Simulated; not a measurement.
InGaAs2 as one 4-atom ordering on the zincblende lattice was relaxed with r2SCAN, strained in 2 ways (changes of length per length), its atoms relaxed again with r2SCAN, and run with PBE. Note: simulated data, non-magnetic, for a generated structure that need not be the stable one.

Biaxial +2.76 % in x and y, z held. Input:
```yaml
crystal:
  lattice:
    - [4.2706853144, 0.0, 0.0]
    - [0.0, 4.2706853144, 0.0]
    - [0.0, 0.0, 5.9135166472]
  atoms:
    - { symbol: Ga, position: [0.0, 0.0, 0.0] }
    - { symbol: As, position: [0.0, 0.5, 0.2307290968] }
    - { symbol: In, position: [0.5, 0.5, 0.5] }
    - { symbol: As, position: [0.5, 0.0, 0.7692709032] }
kpoints:
  mp_grid: { grid: [6, 6, 4] }
  band_path:
    path:
      - [0.0, 0.0, 0.0]
      - [0.0, 0.5, 0.0]
      - [0.5, 0.5, 0.0]
      - [0.0, 0.0, 0.5]
      - [0.0, 0.5, 0.5]
      - [0.5, 0.5, 0.5]
      - [0.0, 0.0, -0.013672]
    npoints: 1
hamiltonian:
  xc: pbe
scf:
  occupations: { method: fermi_dirac, width: 0.02 }
  n_extra_bands: 5
output:
  forces: true
  stress: true
  eigenvalues: true
```

Main results, then levels in eV from the Fermi energy at the points of the path (names of the unstrained zone, bands numbered from 0):
```
Crystal: 4 atoms, lattice volume = 107.855 Å³
Basis set: ecut = 420 eV, 2107 PW (Γ)
Symmetry: 8 space group operations
Space group: P-4m2 (ITA 115)
k-points: 30 of 144 (time reversal used)
Free energy (F): -19094.224978 eV
Fermi energy:    7.087142 eV
--- Forces (eV/Å), atoms counted from 1 ---
  atom   1  Ga      0.00000      0.00000      0.00000
  atom   2  As      0.00000      0.00000    -0.00351
  atom   3  In      0.00000      0.00000      0.00000
  atom   4  As      0.00000      0.00000      0.00351
--- Stress (GPa, compression-positive) ---
       -1.048585       0.000000       0.000000
        0.000000      -1.048585       0.000000
        0.000000       0.000000      -0.014035
  P = ⅓ Tr σ = -0.7037 GPa (-7.037 kbar)
```
```tsv
point	band_25	band_26	band_27	band_28	band_29	band_30
Γ	-0.424	-0.034	-0.007	-0.007	1.618	1.745
X	-2.590	-1.389	-0.842	1.892	2.886	4.838
M	-2.208	-2.208	-2.039	1.667	1.667	1.773
Z	-1.773	-1.155	-1.155	1.762	2.014	2.816
R	-0.894	-0.862	-0.751	0.509	1.018	4.421
A	-2.863	-2.775	-2.775	4.171	4.224	4.575
(0,0,-0.014)	-0.449	-0.010	-0.009	-0.009	1.615	1.750
```

With PBE the gap closes, the bands meeting at Γ. The mean pressure at these positions is -0.70 GPa, compression counted positive.

Isotropic -1.11 % on every length. These blocks change:
```yaml
crystal:
  lattice:
    - [4.1098488784, 0.0, 0.0]
    - [0.0, 4.1098488784, 0.0]
    - [0.0, 0.0, 5.8478766124]
  atoms:
    - { symbol: Ga, position: [0.0, 0.0, 0.0] }
    - { symbol: As, position: [0.0, 0.5, 0.2295704147] }
    - { symbol: In, position: [0.5, 0.5, 0.5] }
    - { symbol: As, position: [0.5, 0.0, 0.7704295853] }
kpoints:
  mp_grid: { grid: [6, 6, 4] }
  band_path:
    path:
      - [0.0, 0.0, 0.0]
      - [0.0, 0.5, 0.0]
      - [0.5, 0.5, 0.0]
      - [0.0, 0.0, 0.5]
      - [0.0, 0.5, 0.5]
      - [0.5, 0.5, 0.5]
    npoints: 1
```

```
Crystal: 4 atoms, lattice volume = 98.776 Å³
Basis set: ecut = 420 eV, 1923 PW (Γ)
Symmetry: 8 space group operations
Space group: P-4m2 (ITA 115)
k-points: 30 of 144 (time reversal used)
Free energy (F): -19094.129845 eV
Fermi energy:    8.319925 eV
--- Forces (eV/Å), atoms counted from 1 ---
  atom   1  Ga      0.00000      0.00000      0.00000
  atom   2  As      0.00000      0.00000      0.00223
  atom   3  In      0.00000      0.00000      0.00000
  atom   4  As      0.00000      0.00000    -0.00223
--- Stress (GPa, compression-positive) ---
        4.662026       0.000000       0.000000
        0.000000       4.662026       0.000000
        0.000000       0.000000       4.637246
  P = ⅓ Tr σ = 4.6538 GPa (46.538 kbar)
```
```tsv
point	band_25	band_26	band_27	band_28	band_29	band_30
Γ	-0.223	-0.035	-0.035	0.017	1.495	1.820
X	-3.087	-1.558	-0.918	2.067	3.177	4.860
M	-2.622	-2.622	-2.434	1.395	1.395	1.589
Z	-2.020	-1.305	-1.305	1.867	1.935	2.850
R	-1.184	-1.153	-0.819	0.635	1.146	4.233
A	-3.321	-3.236	-3.236	4.329	4.398	4.415
```

With PBE the gap is 0.05 eV and direct, at Γ. (With 0.02 eV of smearing so small a gap leaves both edges partly filled, and it could close between the points sampled.) The mean pressure is +4.65 GPa (compression positive), so PBE would enlarge the cell's volume.

Spin-orbit coupling is left out, which matters wherever the heavy atoms make up the band edges.

Two timed runs behind this (PBE single point; inputs of 4 atoms) needed 6.3 s of wall time each, on 4 threads of Arm Neoverse N1. Launch command: `dft run input.yaml --threads 4 --pin off --max-ram 3686MiB --backend cpu --events-out ev --progress --plain --runs-dir out`. The hosts were shared, and the program was a development build.
